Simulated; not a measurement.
# One structure, 3 elements: Co2C, Co2Si, Co2Ge

Plane-wave DFT with scalar-relativistic PAW potentials, cutoff 420 eV, Γ-centred meshes chosen by cell and gap, Gaussian smearing with energies taken to zero width. Every cell was relaxed (cell and atoms) in a run of its own, within the symmetry of its start. Functional: PBE.

All members share space group P6/mmm and the same sites; only the element on one set of sites changes (C, Si, Ge). Members needn't be the stable form of their composition. Energies over the elements, where given, are against the elements' standard states in the same functional (H₂, N₂, O₂ and halogens uncorrected, Hg as a solid). The first member:

Space group P6/mmm (No. 191). a = 3.757 Å, b = 3.757 Å, c = 2.450 Å, α = 90.00°, β = 90.00°, γ = 120.00°
```tsv
atom	site	symmetry	x	y	z
Co	2d	-6m2	0.3333	0.6667	0.5000
C	1a	6/mmm	0.0000	0.0000	0.0000
```

How do size, gap and binding change down the group?

| compound | V (Å³/atom) | a (Å) | c (Å) | energy over elements (eV/atom) | largest moment (μB) |
| --- | --- | --- | --- | --- | --- |
| Co2C | 9.98 | 3.757 | 2.450 | 1.686 | 1.71 |
| Co2Si | 10.90 | 3.871 | 2.521 | 0.020 | no spin |
| Co2Ge | 12.42 | 4.009 | 2.678 | 0.249 | 1.42 |

Over the series the volume grows at each step down the group; all are metallic on the mesh; none is bound against its elements in this structure, and Si comes closest.

Spin polarisation was left out for Co2Si (a zero moment there is imposed), and a magnetic state may lie lower. Magnetic cells started from one order each; another order can shift an energy by tens of meV per atom.

Time and hardware: 7 timed runs behind this (inputs of 2 to 4 atoms) took 1.4 to 84 s of wall time each (median 28 s), on one thread of Intel Xeon 6975P-C (Granite Rapids) or Intel Xeon Platinum 8488C (Sapphire Rapids), where recorded. Launch command of the longest: `dft run input.yaml --threads 1 --pin off --max-ram 2560MiB --backend cpu --events-out ev --progress --plain --runs-dir out`. Some hosts were shared with other jobs. The program was a development build.
